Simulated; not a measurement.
**Stability checks on a candidate for CsHg**

The structure comes from a generated guess, relaxed at this level; another structure or a mixture of phases may lie lower.

The calculation used an electronic-structure code, DFT PBE, scalar-relativistic, plane waves, PAW. Settings of the last relaxation (2-atom cell): 420 eV, 12×12×12 k points, Gaussian smearing of 0.10 eV, no spin polarisation.

```yaml
crystal:
  lattice:
    - [0.00000, 3.89777, 3.89777]
    - [3.89777, 0.00000, 3.89777]
    - [3.89777, 3.89777, 0.00000]
  atoms:
    - { symbol: Cs, position: [0.50000, 0.50000, 0.50000] }
    - { symbol: Hg, position: [0.00000, 0.00000, 0.00000] }
```

Formation energies are uncorrected and refer to the elements' standard structures at the same level. The references include crystalline Hg.

Problem. These tests were run: energy against the elements; phonons at Γ. What do they show?

Solution.

```
                       test                       result
energy against the elements                −0.16 eV/atom
               phonons at Γ  lowest optical mode 45 cm⁻¹
```

It fails none of these tests. Whether a mixture of other phases lies lower isn't tested here. Phonons away from Γ weren't computed.

Spin–orbit coupling, which can matter for Hg, is left out. The run for the phonons used a 12×12×12 k mesh and Fermi–Dirac smearing of 0.15 eV.

Wall times, where recorded: PBE single point (2 atoms), 4.9 s; PBE cell relaxation (2 runs, 2 atoms), 19 to 63 s each; PBE phonon run, 2 min. They ran on one thread of Arm Neoverse V1. The times give a sense of scale, and aren't a controlled comparison. The hosts were shared with other jobs. The program was a development build.
